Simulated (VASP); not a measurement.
# PbS2: single point with r2SCAN+rVV10

Crystal: PbS2.

```
CELL_PARAMETERS angstrom
1.91562 1.10599 5.40567
-1.91562 1.10599 5.40567
0.00000 -2.21197 5.40567
ATOMIC_POSITIONS crystal
Pb 0.99876 0.99876 0.99876
S 0.43780 0.43780 0.43780
S 0.23010 0.23010 0.23010
```

The cell was built by a generator and needn't be a form met in nature.

```yaml
Program: VASP 6.6.1
Task: single point
Functional: r2SCAN
Dispersion: rVV10
Potentials_or_basis: VASP PAW PBE potentials, release 64 (Pb_d, S)
Cutoff: 520 eV
k_mesh: 8 × 8 × 8
Occupations: fermi-dirac, width 0.02 eV
Spin: no spin polarisation
```

```
Pressure               : 0.1 GPa
Largest force          : 0.021 eV/Å
Band gap on the k mesh : none (metal or under the smearing width)
```

Forces in eV/Å, atoms in the order of the input:
```
Pb   0.000  0.000  0.003
S    0.000  0.000  0.019
S    0.000  0.000 -0.021
```

Levels at points of the mesh, in eV from the Fermi level:
```tsv
k point	band 10	band 11	band 12	band 13	band 14	band 15	band 16	band 17
(0.00, 0.00, 0.00)	-1.53	-1.18	-1.18	-1.18	-0.69	4.91	4.91	4.92
(0.50, 0.00, 0.00)	-2.95	-2.30	-2.18	-2.13	0.31	2.49	4.93	6.05
(0.50, 0.50, 0.00)	-3.34	-3.08	-2.08	-0.49	0.82	3.62	4.43	5.07
(0.50, 0.50, 0.50)	-2.00	-2.00	-0.53	-0.53	1.12	4.03	4.55	4.55
```

Wall time 11 min on 1 thread of AMD EPYC 9R45 (Zen 5), on a shared host, peak memory 0.74 GiB.

Caveat: the PAW data sets were made with another functional, which shifts forces and pressure a little; pairwise dispersion overbinds metals, which lowers pressure and volume. The run has no spin-orbit coupling, so splittings on Pb are missing.
